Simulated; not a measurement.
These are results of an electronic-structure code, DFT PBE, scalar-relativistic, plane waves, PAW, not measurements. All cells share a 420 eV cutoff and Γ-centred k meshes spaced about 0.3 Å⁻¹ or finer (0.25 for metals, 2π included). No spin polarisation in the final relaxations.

All energies are static (0 K, no zero-point motion). All come from trial cells, and lower structures may exist.

Task: These unrelaxed guesses for Si₂Ge₂Ir are each relaxed within their symmetry. Order them by the energy at which they end, lowest first.
A.

```
Si Ge Ir
1.0
     5.61000    0.00000    0.00000
     0.00000    5.61000    0.00000
     0.00000    0.00000    5.02000
Si Ge Ir
4 4 2
Direct
  0.67500 0.82500 0.24500
  0.17500 0.67500 0.24500
  0.32500 0.17500 0.24500
  0.82500 0.32500 0.24500
  0.82500 0.67500 0.74000
  0.17500 0.32500 0.74000
  0.67500 0.17500 0.74000
  0.32500 0.82500 0.74000
  0.00000 0.00000 0.00000
  0.50000 0.50000 0.00000
```

B.

```
Si Ge Ir
1.0
     6.02000    0.00000    0.00000
    -3.01000    5.21347    0.00000
     0.00000    0.00000    7.54000
Si Ge Ir
6 6 3
Direct
  0.24100 0.12100 0.17200
  0.12000 0.87900 0.49467
  0.88000 0.75900 0.83867
  0.75900 0.88000 0.16133
  0.12100 0.24100 0.82800
  0.87900 0.12000 0.50533
  0.24100 0.62000 0.17333
  0.62100 0.38000 0.49333
  0.75900 0.37900 0.16000
  0.37900 0.75900 0.84000
  0.62000 0.24100 0.82667
  0.38000 0.62100 0.50667
  0.49000 0.00000 0.33333
  0.51000 0.51000 0.00000
  0.00000 0.49000 0.66667
```

C.

```
Si Ge Ir
1.0
     6.02000    0.00000    0.00000
    -3.01000    5.21347    0.00000
     0.00000    0.00000    7.54000
Si Ge Ir
6 6 3
Direct
  0.24100 0.62000 0.17333
  0.62100 0.38000 0.49333
  0.75900 0.37900 0.16000
  0.37900 0.75900 0.84000
  0.62000 0.24100 0.82667
  0.38000 0.62100 0.50667
  0.24100 0.12100 0.17200
  0.12000 0.87900 0.49467
  0.88000 0.75900 0.83867
  0.75900 0.88000 0.16133
  0.12100 0.24100 0.82800
  0.87900 0.12000 0.50533
  0.49000 0.00000 0.33333
  0.51000 0.51000 0.00000
  0.00000 0.49000 0.66667
```

Result: A (ends in P4bm, 0 meV/atom), C (ends in P3_121, 37 meV/atom), B (ends in P3_121, 84 meV/atom).

Spin–orbit coupling, which can matter for Ir, is left out. Cells relaxed within their symmetry can be saddle points. Some candidate types were left out of the draw beforehand, so a known form may be missing.

Run times: 6 of the runs behind this (PBE cell relaxation; inputs of 10 to 15 atoms) took 60 s to 7.3 min of wall time each (median 3.5 min), on one thread of Intel Xeon Platinum 8375C (Ice Lake). Launch command: `dft run input.yaml --threads 1 --pin off --max-ram 2560MiB --backend cpu --events-out ev --progress --plain --runs-dir out`. The hosts were shared with other jobs. The program was a development build.
